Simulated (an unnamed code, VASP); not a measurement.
# HC62N: VASP beside the unnamed code

Aim: how closely do two programs agree when they are given the same cell, functional and k mesh? The cell is taken from a series of runs on this material, whose earlier steps may have relaxed, scaled, displaced or heated it; both programs get it as it stands.

Program: the unnamed code. Level of theory: plane waves, with VASP 6.6.1 beside it; r2SCAN. Results are calculated unless marked as measured.

## (1) The starting structure

The cell holds 64 atoms: 62 C, 1 N and 1 H. Cell: a = 7.120 Å, b = 7.120 Å, c = 7.120 Å, α = 90.0°, β = 90.0°, γ = 90.0°. It derives from C (C (Fd-3m)). Nearest the centre at fractional (0.438, 0.438, 0.562): N63 at 0.92 Å, H64 at 1.10 Å, C12 at 1.94 Å, C26 at 1.94 Å, C41 at 1.94 Å, C22 at 2.04 Å, C37 at 2.07 Å, C59 at 2.07 Å.

As a file:

```
C N H
1.0
     7.12035    0.00000    0.00000
     0.00000    7.12035    0.00000
     0.00000    0.00000    7.12035
C N H
62 1 1
Direct
  0.00053 0.99937 0.00063
  0.00120 0.24930 0.25130
  0.25083 0.00121 0.25117
  0.25084 0.24924 0.00201
  0.12639 0.12484 0.12627
  0.12663 0.37607 0.37715
  0.37660 0.12701 0.37860
  0.37569 0.37647 0.12706
  0.00002 0.99963 0.50057
  0.99970 0.24875 0.75126
  0.25084 0.99799 0.75076
  0.24947 0.24926 0.50627
  0.12448 0.12266 0.62641
  0.12448 0.37360 0.87734
  0.37589 0.12284 0.87716
  0.00002 0.49944 0.00037
  0.00016 0.75021 0.24979
  0.24729 0.50187 0.24834
  0.25083 0.74883 0.99879
  0.12451 0.62451 0.12361
  0.12451 0.87639 0.37549
  0.36550 0.63387 0.36612
  0.37654 0.87596 0.12404
  0.00047 0.49953 0.50047
  0.00120 0.74870 0.75071
  0.24947 0.49374 0.75074
  0.24730 0.75167 0.49813
  0.12664 0.62285 0.62393
  0.12640 0.87373 0.87516
  0.37660 0.62140 0.87299
  0.37570 0.87294 0.62353
  0.49992 0.99953 0.00047
  0.50003 0.25564 0.25652
  0.75045 0.99958 0.25110
  0.74963 0.24988 0.99996
  0.62679 0.12498 0.12594
  0.64195 0.36717 0.36851
  0.87747 0.12301 0.37593
  0.87733 0.37468 0.12405
  0.50050 0.99956 0.50047
  0.49481 0.24946 0.75055
  0.74963 0.00004 0.75013
  0.75068 0.25091 0.50014
  0.62334 0.12626 0.62447
  0.62335 0.37554 0.87374
  0.87520 0.12433 0.87568
  0.87654 0.37412 0.62588
  0.50050 0.49954 0.00045
  0.49845 0.75129 0.24871
  0.75089 0.49934 0.25175
  0.75045 0.74890 0.00042
  0.62462 0.62445 0.12597
  0.62462 0.87404 0.37555
  0.87693 0.62497 0.37504
  0.87558 0.87463 0.12537
  0.50003 0.74348 0.74437
  0.75068 0.49987 0.74909
  0.75089 0.74825 0.50067
  0.64195 0.63149 0.63283
  0.62679 0.87407 0.87503
  0.87748 0.62408 0.87700
  0.87733 0.87596 0.62532
  0.36329 0.36228 0.63772
  0.44708 0.54675 0.45326
```

## (2) VASP: single point, r2SCAN

With cell and atoms fixed, the geometry can't cause a difference; cores, projectors, grids and the points listed under the comparison can.

Lines of VASP's logs that name or quote its potential files are left out.

Input file INCAR:

```
SYSTEM = HC62N
PREC = Accurate
ENCUT = 580
EDIFF = 1E-06
NELM = 120
ISMEAR = -1
SIGMA = 0.01
LREAL = Auto
ALGO = Normal
METAGGA = R2SCAN
LASPH = .TRUE.
NBANDS = 171
LORBIT = 11
LWAVE = .FALSE.
LCHARG = .FALSE.
ISIF = 2
GGA_COMPAT = .FALSE.
EFERMI = MIDGAP
LMIXTAU = .TRUE.
```

Input file POSCAR:

```
HC62N
1.0
    7.1203460415      0.0000000000      0.0000000000
    0.0000000000      7.1203460415      0.0000000000
    0.0000000000      0.0000000000      7.1203460415
C N H
62 1 1
Direct
    0.0005270951      0.9993703867      0.0006304201
    0.0011956247      0.2492981065      0.2512996131
    0.2508290221      0.0012090356      0.2511714941
    0.2508443985      0.2492396562      0.0020070375
    0.1263942059      0.1248377193      0.1262733335
    0.1266318842      0.3760662483      0.3771486530
    0.3766002823      0.1270060453      0.3785974871
    0.3756949970      0.3764687731      0.1270631141
    0.0000167792      0.9996300356      0.5005681755
    0.9997035128      0.2487489491      0.7512570645
    0.2508429992      0.9979946057      0.7507615730
    0.2494693179      0.2492594605      0.5062661842
    0.1244821425      0.1226629683      0.6264055765
    0.1244830353      0.3735977892      0.8773417159
    0.3758872130      0.1228390192      0.8771629717
    0.0000185631      0.4994358552      0.0003738156
    0.0001568871      0.7502077726      0.2497943065
    0.2472939163      0.5018651089      0.2483367041
    0.2508325200      0.7488284262      0.9987895756
    0.1245133515      0.6245117680      0.1236128457
    0.1245121787      0.8763886232      0.3754902118
    0.3654978692      0.6338724555      0.3661244413
    0.3765440304      0.8759559646      0.1240445183
    0.0004744198      0.4995301427      0.5004734176
    0.0011984561      0.7487016917      0.7507055007
    0.2494674125      0.4937380862      0.7507422384
    0.2472953872      0.7516658424      0.4981345276
    0.1266360054      0.6228541054      0.6239342560
    0.1263972057      0.8737260618      0.8751632226
    0.3766026657      0.6214040065      0.8729946590
    0.3756954451      0.8729367824      0.6235336535
    0.4999196296      0.9995328280      0.0004725654
    0.5000281712      0.2556359076      0.2565249274
    0.7504475915      0.9995845687      0.2511019206
    0.7496272509      0.2498828759      0.9999617788
    0.6267861525      0.1249752135      0.1259351900
    0.6419471658      0.3671734470      0.3685112108
    0.8774737068      0.1230074592      0.3759291630
    0.8773256001      0.3746834667      0.1240456211
    0.5004990537      0.9995565705      0.5004660486
    0.4948131245      0.2494591804      0.7505457294
    0.7496301040      0.0000421653      0.7501267568
    0.7506767126      0.2509140811      0.5001402255
    0.6233442542      0.1262607961      0.6244655235
    0.6233463117      0.3755417848      0.8737408534
    0.8751995751      0.1243288890      0.8756775111
    0.8765371423      0.3741218049      0.6258832537
    0.5005001144      0.4995381713      0.0004452888
    0.4984533116      0.7512913721      0.2487128478
    0.7508887732      0.4993352910      0.2517536743
    0.7504454187      0.7489013442      0.0004196811
    0.6246162486      0.6244540198      0.1259681122
    0.6246179376      0.8740351793      0.3755520371
    0.8769256042      0.6249713257      0.3750351134
    0.8755762734      0.8746349192      0.1253675892
    0.5000323624      0.7434780262      0.7443691944
    0.7506821529      0.4998668266      0.7490919292
    0.7508880188      0.7482498523      0.5006725066
    0.6419520310      0.6314933054      0.6328349627
    0.6267861649      0.8740697167      0.8750315071
    0.8774756400      0.6240776895      0.8769982742
    0.8773290496      0.8759576434      0.6253244735
    0.3632932367      0.3622833239      0.6377185156
    0.4470794787      0.5467543047      0.4532628403
```

Input file KPOINTS:

```
Automatic mesh
0
Gamma
1 1 1
0 0 0
```

Potentials, in the order of the species: C, N and H (PBE family, release 64).

On the command line:

```console
$ export OMP_NUM_THREADS=3
$ mpirun -np 1 vasp_gam
```

Numbers of over 12 decimals in the logs are rounded to 6 here.

What it wrote:

```text
[banner, memory and clock lines left out]
running    1 mpi-ranks, on    1 nodes
[...]
Offloading initialized ...    1 GPUs detected
[...]
|                                                                             |
|               ----> ADVICE to this user running VASP <----                  |
|                                                                             |
|     You enforced a specific xc type in the INCAR file but a different       |
|     [... a line on the potential file left out ...]
|     I HOPE YOU KNOW WHAT YOU ARE DOING!                                     |
|                                                                             |

 LDA part: xc-table for (None), standard interpolation
 POSCAR, INCAR and KPOINTS ok, starting setup
[...]
entering main loop
       N       E                     dE             d eps       ncg     rms          rms(c)
DAV:   1     0.197705378081E+04    0.19771E+04   -0.17183E+05   342   0.175E+03
DAV:   2    -0.482789151949E+03   -0.24598E+04   -0.22865E+04   457   0.379E+02
DAV:   3    -0.681511985770E+03   -0.19872E+03   -0.19556E+03   420   0.103E+02
DAV:   4    -0.686610832479E+03   -0.50988E+01   -0.50717E+01   428   0.177E+01
[...]
DAV:  13    -0.611736256580E+03   -0.19034E-05   -0.56560E-05   420   0.168E-02    0.207E-02
DAV:  14    -0.611736261167E+03   -0.45872E-05   -0.11414E-05   420   0.103E-02    0.670E-03
DAV:  15    -0.611736262135E+03   -0.96854E-06   -0.23850E-06   276   0.428E-03
   1 F= -.61173626E+03 E0= -.61173626E+03  d E =0.000000E+00
```

OUTCAR, selected parts (step 2):

```text
  Total       18.6940367      5.6573831      5.6569886      1.1234257     -8.2721998     -1.1220638
  in kB       82.9679523     25.1086216     25.1068705      4.9859929    -36.7137119     -4.9799485
  external PRESSURE =      44.3944814 kB  Pullay stress =       0.0000000 kB

 POSITION                                       TOTAL-FORCE (eV/Angst)
 -----------------------------------------------------------------------------------
      0.00375      7.11586      0.00449         0.000371      0.001231     -0.000892
      0.00851      1.77509      1.78934        -0.002315      0.002844      0.001518
      1.78599      0.00861      1.78843         0.006169     -0.000488      0.003478
      1.78610      1.77467      0.01429         0.002272      0.002204     -0.000672
      0.89997      0.88889      0.89911        -0.001093     -0.001408     -0.001353
      0.90166      2.67772      2.68543         0.006322     -0.005303     -0.003243
      2.68152      0.90433      2.69575        -0.001631     -0.001785     -0.006176
      2.67508      2.68059      0.90473         0.001502     -0.003012     -0.000417
      0.00012      7.11771      3.56422        -0.000864      0.000549      0.001059
      7.11823      1.77118      5.34921        -0.001195      0.000293     -0.000745
      1.78609      7.10607      5.34568         0.002889      0.000655     -0.002046
      1.77631      1.77481      3.60479        -0.010469     -0.004151     -0.036764
      0.88636      0.87340      4.46022        -0.002365     -0.005739      0.006849
      0.88636      2.66015      6.24698        -0.002531     -0.006683      0.005218
[...]
-----------------------------------------------------------------------------------
    total drift:                                0.003856     -0.000111      0.000742

  FREE ENERGIE OF THE ION-ELECTRON SYSTEM (eV)
  ---------------------------------------------------
  free  energy   TOTEN  =      -611.7362621353 eV

  energy  without entropy=     -611.7362621353  energy(sigma->0) =     -611.73626214

[... 2 further parts left out ...]
```

The run ends at a pressure of 4.44 GPa, with forces up to 0.060 eV/Å.

[end of part 1 of 2]

[Lines on the potential files, build, host, timing and source positions are cut from VASP's logs without a mark.]

[Logs are printed without paths, hosts, clocks, repeated set-up lines and the standing remarks that a program may print on its own settings, such as how far it seeks lower states.]

[Hosts, paths, dates, database ids (printed as entryN), source tags and the programs' standing remarks are cut or masked in the printed files.]

[VASP runs that did not converge can be left out without a line of their own.]
